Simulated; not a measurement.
Al4Sb3N, ordered on the zincblende lattice with 8 atoms a cell, 8 atoms and 62 valence electrons in a cell of about 183 Å³, was run 6 times, each time on 4 threads of Arm Neoverse V1, with other jobs on the host.

```tsv
run	k mesh	irreducible k	cutoff (eV)	plane waves	bands	SCF iterations	wall time	peak host memory (GiB)
relaxation, PBE	6×6×6	30	420	3651	39	59	38 s	0.58
relaxation, r2SCAN	6×6×6	30	500	4693	39	35	53 s	1.2
bands, PBE	6×6×6	30	420	3635	37	8	13 s	0.69
single point, r2SCAN	6×6×6	30	500	4693	37	8	18 s	1.1
single point, HSE06	4×4×4	13	420	3635	37	25	3 min	3.2
single point, PBE+SOC	6×6×6	30	420	3635	74	9	56 s	1.7
```

The slowest run (single point, HSE06) took about 14 times as long as the quickest (bands, PBE).

Only the levels marked +SOC include spin-orbit coupling.

Small gaps with spin-orbit coupling can be splittings of inverted bands, not the fundamental gap; semilocal functionals often invert bands that the real crystal keeps in order.
